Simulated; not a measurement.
The calculation used DFT PBE, scalar-relativistic, plane waves, PAW. Cutoff 420 eV, Γ-centred meshes of about 0.25 Å⁻¹ or finer for metals and 0.3 Å⁻¹ for insulators (2π included), Gaussian smearing. No spin polarisation.

Relaxed forms of La2Te3:

Cell 1.

```
CELL_PARAMETERS angstrom
8.38291 0.00000 0.00000
-4.19145 7.25981 0.00000
0.00000 0.00000 4.23385
ATOMIC_POSITIONS crystal
La 0.33333 0.66667 0.50000
La 0.66667 0.33333 0.50000
Te 0.50000 0.00000 0.00000
Te 0.00000 0.50000 0.00000
Te 0.50000 0.50000 0.00000
```

Cell 2.

```
CELL_PARAMETERS angstrom
2.34743 1.35529 11.16042
-2.34743 1.35529 11.16042
0.00000 -2.71058 11.16042
ATOMIC_POSITIONS crystal
La 0.39481 0.39481 0.39481
La 0.60519 0.60519 0.60519
Te 0.00000 0.00000 0.00000
Te 0.22562 0.22562 0.22562
Te 0.77438 0.77438 0.77438
```

Cell 3.

```
CELL_PARAMETERS angstrom
-2.31044 3.19440 7.21044
2.31044 -3.19440 7.21044
2.31044 3.19440 -7.21044
ATOMIC_POSITIONS crystal
La 0.65859 0.65859 0.00000
La 0.34141 0.34141 0.00000
Te 0.50000 0.00000 0.50000
Te 0.18626 0.68626 0.50000
Te 0.81374 0.31374 0.50000
```

Question: How do gap and energy differ between these forms?

Answer: Gaps on the mesh: 1.45 eV for cell 2, 1.23 eV for cell 3, none for cell 1. Lowest in energy is cell 3; cell 2 lies 51 meV/atom higher and cell 1 lies 77 meV/atom higher. The widest gap doesn't belong to the lowest form. Counting Te atoms around La (those within 1.25 times the shortest such distance or 1.15 times the sum of covalent radii; a plus sign parts nearer from farther groups): cell 1 (P6/mmm, 51.5 Å³/atom) has La 6; cell 2 (tetradymite type, R-3m, 42.6 Å³/atom) has La 3+3; cell 3 (Immm, 42.6 Å³/atom) has La 6.

Gaps are read on each cell's k mesh and can be smaller between its points; Kohn–Sham gaps at this level usually fall short of measured ones, and a small gap can close altogether. No dispersion correction is applied, so the spacing and binding between layers, chains or molecules are poorly described (R-3m), and this can change margins and order among such cells. Spin–orbit coupling, which can matter for Te, is left out. The zero gap of P6/mmm may come from the functional, which often closes small gaps, or the cell may be a true semimetal. With atoms moved at random, cell 2 came back. Cell 1 and cell 3 had no clear such test and can be saddle points. Some structure types and database cells were kept out of the candidates from the start, so a known form may be missing.

Timing: 3 of the runs behind this (PBE cell relaxation; inputs of 5 atoms) took 52 to 80 s of wall time each, on one thread of Intel Xeon 6975P-C (Granite Rapids). Launch command: `dft run input.yaml --threads 1 --pin off --max-ram 2560MiB --backend cpu --events-out ev --progress --plain --runs-dir out`. The hosts were shared, so the times are rough. The program was a development build.
